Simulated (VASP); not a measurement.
# GaN: effective masses

GaN, P6_3mc (no. 186), 4 atoms in the cell. R2SCAN, effective masses by finite differences; PAW potentials Ga_d, N (PBE set).

Step in k (1/Å): 0.008.

## Input

INCAR.step1:
```
  PREC = Accurate
  ENCUT = 700
  EDIFF = 1E-8
  ISMEAR = 0
  SIGMA = 0.02
  LASPH = True
  LREAL = False
  ALGO = Normal
  NELM = 120
  LWAVE = True
  LCHARG = False
  NBANDS = 26
  KPAR = 4
  METAGGA = R2SCAN
  LMIXTAU = True
```

INCAR.step2, as INCAR.step1 but for:
```
+ ISTART = 1
+ LORBIT = 10
```

INCAR.step3, as INCAR.step2 but for:
```
- LWAVE = True
+ LWAVE = False
```

KPOINTS:
```
Automatic mesh
0
Gamma
  14 14 8
  0 0 0
```

KPOINTS_OPT.step1:
```
path GMKGALHA,LM,KH
16
line-mode
reciprocal
 0.0000000000  0.0000000000  0.0000000000  G
 0.5000000000  0.0000000000  0.0000000000  M

 0.5000000000  0.0000000000  0.0000000000  M
 0.3333333333  0.3333333333  0.0000000000  K

 0.3333333333  0.3333333333  0.0000000000  K
 0.0000000000  0.0000000000  0.0000000000  G

 0.0000000000  0.0000000000  0.0000000000  G
 0.0000000000  0.0000000000  0.5000000000  A

 0.0000000000  0.0000000000  0.5000000000  A
 0.5000000000  0.0000000000  0.5000000000  L

 0.5000000000  0.0000000000  0.5000000000  L
 0.3333333333  0.3333333333  0.5000000000  H

 0.3333333333  0.3333333333  0.5000000000  H
 0.0000000000  0.0000000000  0.5000000000  A

 0.5000000000  0.0000000000  0.5000000000  L
 0.5000000000  0.0000000000  0.0000000000  M

 0.3333333333  0.3333333333  0.0000000000  K
 0.3333333333  0.3333333333  0.5000000000  H
```

KPOINTS_OPT.step2:
```
band edges and their surroundings
46
Reciprocal
  0.0000000000   0.0000000000   0.0000000000 1
  0.0151833816  -0.0075916908   0.0000000000 1
 -0.0151833816   0.0075916908   0.0000000000 1
  0.0000000000   0.0131491942   0.0000000000 1
  0.0000000000  -0.0131491942   0.0000000000 1
  0.0000000000   0.0000000000   0.0246658331 1
  0.0000000000   0.0000000000  -0.0246658331 1
  0.0151833816   0.0055575034   0.0000000000 1
  0.0151833816  -0.0207408849   0.0000000000 1
 -0.0151833816   0.0207408849   0.0000000000 1
 -0.0151833816  -0.0055575034   0.0000000000 1
  0.0151833816  -0.0075916908   0.0246658331 1
[... 25 lines left out ...]
 -0.0151833816   0.0075916908  -0.0246658331 1
  0.0000000000   0.0131491942   0.0246658331 1
  0.0000000000   0.0131491942  -0.0246658331 1
  0.0000000000  -0.0131491942   0.0246658331 1
  0.0000000000  -0.0131491942  -0.0246658331 1
  0.0107362721   0.0039297483   0.0000000000 1
 -0.0107362721  -0.0039297483   0.0000000000 1
  0.0087661294   0.0032086261   0.0142408254 1
 -0.0087661294  -0.0032086261  -0.0142408254 1
```

KPOINTS_OPT.step3:
```
band edges and their surroundings
46
Reciprocal
  0.0000000000   0.0000000000   0.0000000000 1
  0.0040489018  -0.0020244509   0.0000000000 1
 -0.0040489018   0.0020244509   0.0000000000 1
  0.0000000000   0.0035064518   0.0000000000 1
  0.0000000000  -0.0035064518   0.0000000000 1
  0.0000000000   0.0000000000   0.0065775555 1
  0.0000000000   0.0000000000  -0.0065775555 1
  0.0040489018   0.0014820009   0.0000000000 1
  0.0040489018  -0.0055309027   0.0000000000 1
 -0.0040489018   0.0055309027   0.0000000000 1
 -0.0040489018  -0.0014820009   0.0000000000 1
  0.0040489018  -0.0020244509   0.0065775555 1
[... 25 lines left out ...]
 -0.0040489018   0.0020244509  -0.0065775555 1
  0.0000000000   0.0035064518   0.0065775555 1
  0.0000000000   0.0035064518  -0.0065775555 1
  0.0000000000  -0.0035064518   0.0065775555 1
  0.0000000000  -0.0035064518  -0.0065775555 1
  0.0028630059   0.0010479329   0.0000000000 1
 -0.0028630059  -0.0010479329   0.0000000000 1
  0.0023376345   0.0008556336   0.0037975534 1
 -0.0023376345  -0.0008556336  -0.0037975534 1
```

POSCAR:
```
GaN
1.0
    3.1800000000      0.0000000000      0.0000000000
   -1.5900000000      2.7539607840      0.0000000000
    0.0000000000      0.0000000000      5.1660000000
Ga N
2 2
Direct
    0.6666666667      0.3333333333      0.5000000000
    0.3333333333      0.6666666667      0.0000000000
    0.6666666667      0.3333333333      0.8750000000
    0.3333333333      0.6666666667      0.3750000000
```

Commands (each step's output is kept before the next begins):
```
cat potpaw_PBE.64/Ga_d/POTCAR potpaw_PBE.64/N/POTCAR > POTCAR
cp INCAR.step1 INCAR
cp KPOINTS_OPT.step1 KPOINTS_OPT
mpirun -np 4 vasp_std > vasp.out
cp INCAR.step2 INCAR
cp KPOINTS_OPT.step2 KPOINTS_OPT
mpirun -np 4 vasp_std > vasp.out
cp INCAR.step3 INCAR
cp KPOINTS_OPT.step3 KPOINTS_OPT
mpirun -np 4 vasp_std > vasp.out
```

## Result

- Electron density-of-states mass, one valley: 0.184
- Gap between the edges (eV): 2.38

Hole masses (free-electron masses) by Cartesian direction:

| Band | From the edge (eV) | x | y | z | 110 | 111 |
|---|---|---|---|---|---|---|
| 18 | 0.000 | 2.134 | 2.196 | 1.996 | 2.218 | 2.136 |
| 17 | 0.000 | 0.185 | 0.184 | 1.996 | 0.184 | 0.266 |
| 16 | 0.058 | 1.416 | 1.416 | 0.153 | 1.416 | 0.375 |

Electron masses (free-electron masses) by Cartesian direction:

| Band | From the edge (eV) | x | y | z | 110 | 111 |
|---|---|---|---|---|---|---|
| 19 | 0.000 | 0.190 | 0.190 | 0.174 | 0.190 | 0.184 |

The valence top lies at (0, 0, 0) in units of the reciprocal lattice, where 2 bands meet.

The conduction bottom lies at (0, 0, 0) in units of the reciprocal lattice; its principal masses are 0.190, 0.190, 0.174.

Limits: very small steps in k measure the noise of the levels more than their curvature; spin-orbit coupling is left out, which splits the bands that meet at the valence top and changes their masses.

VASP 6.6.1 took 314 s on 4 cores (AMD EPYC 9R45 (Zen 5)), a shared host.
